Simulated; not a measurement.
Method: DFT PBE, scalar-relativistic, plane waves, PAW. All cells share a 420 eV cutoff and Γ-centred k meshes spaced at most about 0.3 Å⁻¹ (about 0.25 or finer for metals, 2π included). Spin is collinear in cells that carry moments; the others ran without spin or lost their moments.

All energies are static (0 K, no zero-point motion).

Two relaxed structures of Ta2Ge5Mo:

A. (parallel moments up to 0.8 μB)

```xyz
8
Lattice="0.0000 4.3107 7.0444 2.4442 0.0000 7.0444 2.4442 4.3107 0.0000" Properties=species:S:1:pos:R:3 pbc="T T T"
Ta    2.4442    4.3107   11.5485
Ta    2.4442    4.3107    2.5403
Ge    2.4442    2.8332    4.8351
Ge    2.4442    2.8332    9.2536
Ge    2.4442    5.7883    9.2536
Ge    2.4442    5.7883    4.8351
Ge    0.0000    0.0000    0.0000
Mo    2.4442    4.3107    7.0444
```

B. (no moments)

```xyz
8
Lattice="0.0000 4.4172 6.8281 2.4431 0.0000 6.8281 2.4431 4.4172 0.0000" Properties=species:S:1:pos:R:3 pbc="T T T"
Ta    2.4431    4.4172   11.1192
Ta    2.4431    4.4172    2.5370
Ge    2.4431    2.8298    4.7578
Ge    2.4431    2.8298    8.8984
Ge    2.4431    6.0046    8.8984
Ge    2.4431    6.0046    4.7578
Ge    0.0000    0.0000    0.0000
Mo    2.4431    4.4172    6.8281
```

**Question.** Which magnetic state is lower, and by how much?

**Answer.** A is lower, by 10 meV/atom. The two are one arrangement of atoms in two magnetic states, so this is the energy between those states, with the strain that each brings. A has space group Fmmm (No. 69), 18.6 Å³/atom and no gap on its mesh; B has space group Fmmm (No. 69), 18.4 Å³/atom and no gap. Even the lower one lies +0.16 eV/atom against the reference forms of the elements (uncorrected), so neither is stable at this level. Both come from invented guesses.

The k mesh leaves some 4 meV/atom of noise in the energy of each metallic cell. Spin–orbit coupling, which can matter for Ta, is left out. The magnetic state reached may not be the lowest.
